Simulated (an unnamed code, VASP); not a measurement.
# HfC in VASP and in the unnamed code

File INCAR:

```
ALGO = Normal ; EDIFF = 1E-7
EDIFFG = -0.04 ; ENCUT = 600
GGA = PE ; IBRION = 2
ISIF = 3 ; ISMEAR = 0
LASPH = T ; LCHARG = F
LREAL = F ; LWAVE = F
NELM = 100 ; NSW = 90
PREC = Accurate ; SIGMA = 0.1
```

Contents of KPOINTS:

```
k-points
0
Gamma
  6 6 6
```

Contents of POSCAR:

```
HfC
1.0
    0.0000000000      2.7089274600      2.7089274600
    2.7089274600      0.0000000000      2.7089274600
    2.7089274600      2.7089274600      0.0000000000
Hf C
1 1
Direct
    0.7500000000      0.7500000000      0.7500000000
    0.0000000000      0.0000000000      0.0000000000
```

Input for the unnamed code:

```yaml
crystal:
  lattice:
    - [0.0, 2.70892746, 2.70892746]
    - [2.70892746, 0.0, 2.70892746]
    - [2.70892746, 2.70892746, 0.0]
  atoms:
    - { symbol: Hf, position: [0.75, 0.75, 0.75] }
    - { symbol: C, position: [0.0, 0.0, 0.0] }
basis:
  ecutwfc: 420
kpoints:
  mp_grid: { grid: [6, 6, 6] }
hamiltonian:
  xc: pbe
scf:
  occupations: { method: gaussian, width: 0.1 }
  lower_state_search: "off"
output:
  forces: true
  stress: true
  eigenvalues: true
relax:
  adjacent_minimum: "off"
  f_tol: 0.04
  max_steps: 70
  cell: { stress_tol: 0.4 }
```

Change from the starting cell: ordered vacancies on the cation sites of antifluorite (F-43m, No. 216).

Alike in both runs: task relaxation of cell and atoms; functional PBE; k mesh 6 × 6 × 6; occupations gaussian, width 0.1 eV; no spin polarisation.

|  | VASP | unnamed code |
| --- | --- | --- |
| version | VASP 6.6.1 | unnamed code |
| potentials or method | VASP PAW PBE potentials, release 64 (Hf_pv, C) | scalar-relativistic, plane waves, PAW |
| plane-wave cutoff (eV) | 600 | 420 |
| valence electrons in the cell | 14 | 30 |

|  | VASP | unnamed code | unnamed code less VASP |
| --- | --- | --- | --- |
| gap on the k mesh at the Fermi level, each at its own relaxed structure (eV) | 0.35 | 0.35 | -0.003 |
| relaxed volume (Å³/atom) | 16.01 | 16.03 | +0.020 |
| relaxed cell length with the largest relative difference (Å) | 3.565 | 3.566 | +0.0015 |
| energy change over the relaxation (meV/atom) | -330 | -317 | +13.1 |

The two sets of potentials don't hold the same shells in valence.

Caveats: the volume moved by over 15 % (VASP); spin-orbit coupling is left out, which moves the levels of the heavy elements.

How long it took:

- unnamed code: 9.8 s of wall time on 1 thread of an Arm Neoverse V1, started by `dft run input.yaml --threads 1 --pin off --max-ram 2048MiB --backend cpu --events-out ev --progress --plain --runs-dir out`.

Each run was timed once on a shared host, so it is rough. The unnamed code's time covers its whole relaxation, of 7 steps. The unnamed code was a development build. These times show the scale of the cost.
